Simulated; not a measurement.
All cells: G0W0@PBE, full frequency by contour deformation, all-electron datasets in plane waves (scalar-relativistic, Gaussian nuclei); response cutoff 200 eV, empty bands to 200 eV, primitive cells on a 4×4×4 mesh, no spin-orbit coupling. Band edges are those of the mesh. The mesh is coarse, the sums aren't at the basis limit and many cells are compressed or hypothetical, so the values aren't those of the ambient crystals.

**Question.** Which cell has the G0W0 gap between the Kohn-Sham band edges equal to 4.76 eV?
A.
```xyz
2
Lattice="0.0000 2.0420 2.0420 2.0420 0.0000 2.0420 2.0420 2.0420 0.0000" Properties=species:S:1:pos:R:3 pbc="T T T"
Li    0.0000    0.0000    0.0000
H     2.0420    2.0420    2.0420
```
B.
```xyz
4
Lattice="1.4572 0.8413 4.5677 -1.4572 0.8413 4.5677 0.0000 -1.6826 4.5677" Properties=species:S:1:pos:R:3 pbc="T T T"
Rh    0.0000    0.0000    0.0000
Li    0.0000    0.0000    6.8515
O     0.0000    0.0000    3.4258
O     0.0000    0.0000   10.2773
```
C.
```cif
data_structure
_symmetry_space_group_name_H-M 'P 1'
_symmetry_Int_Tables_number 1
_cell_length_a 3.5095
_cell_length_b 3.5095
_cell_length_c 3.5095
_cell_angle_alpha 60.000
_cell_angle_beta 60.000
_cell_angle_gamma 60.000
_cell_volume 30.57
loop_
_atom_site_label
_atom_site_type_symbol
_atom_site_fract_x
_atom_site_fract_y
_atom_site_fract_z
_atom_site_occupancy
Na1 Na 0.00000 0.00000 0.00000 1
Cl1 Cl 0.50000 0.50000 0.50000 1
```
D.
```
Ca S
1.0
     0.00000    2.74543    2.74543
     2.74543    0.00000    2.74543
     2.74543    2.74543    0.00000
Ca S
1 1
Direct
  0.00000 0.00000 0.00000
  0.50000 0.50000 0.50000
```

**Answer.** A. The others: LiRhO2 2.79 eV, CaS 3.74 eV, NaCl 9.90 eV.

Model cells at fixed atoms, which needn't be the relaxed known crystals.
